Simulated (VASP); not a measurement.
# Hg: free atom by spin multiplicity

Hg, atom in box, 1 atom in the cell. PBE, fixed spin multiplicity; PAW potentials Hg (PBE set).

Vacuum (Å): 15.

## Input

INCAR.step1:
```
SYSTEM = Hg
ALGO = All
EDIFF = 1E-5
ENCUT = 700
GGA = PE
ISMEAR = 0
ISPIN = 2
ISYM = 0
LASPH = .True.
LCHARG = .False.
LMAXMIX = 4
LORBIT = 11
LREAL = .False.
LWAVE = .False.
MAGMOM = 0
NBANDS = 16
NELM = 70
NUPDOWN = 0
PREC = Accurate
SIGMA = 0.002
```

INCAR.step2, as INCAR.step1 but for:
```
- MAGMOM = 0
- NUPDOWN = 0
+ MAGMOM = 2
+ NUPDOWN = 2
```

INCAR.step3 changes the same tags again: MAGMOM = 4; NUPDOWN = 4.

KPOINTS:
```
k-points
0
Gamma
  1 1 1
```

POSCAR:
```
Hg
1.0
   15.0000000000      0.0000000000      0.0000000000
    0.0000000000     15.3000000000      0.0000000000
    0.0000000000      0.0000000000     15.6000000000
Hg
1
Direct
    0.5000000000      0.5000000000      0.5000000000
```

Commands (each step's output is kept before the next begins):
```
cat potpaw_PBE.64/Hg/POTCAR > POTCAR
cp INCAR.step1 INCAR
mpirun -np 4 vasp_gam > vasp.out
rm WAVECAR CHG
cp INCAR.step2 INCAR
mpirun -np 4 vasp_gam > vasp.out
rm WAVECAR CHG
cp INCAR.step3 INCAR
mpirun -np 4 vasp_gam > vasp.out
```

## Result

- Unpaired electrons plus one, at the lowest energy: 1
- Energy of the lowest multiplicity (eV, against VASP's reference atom): -0.01

Energy by multiplicity:

| Unpaired electrons plus one | Energy (eV) | Whole occupations |
|---|---|---|
| 1 | 0.000 | yes |
| 3 | 5.396 | yes |
| 5 | 15.563 | yes |

Limits: A fixed number of unpaired electrons doesn't make a pure spin state.

VASP 6.6.1 took 656 s on 4 cores (Intel Xeon 6975P-C (Granite Rapids)), a shared host.
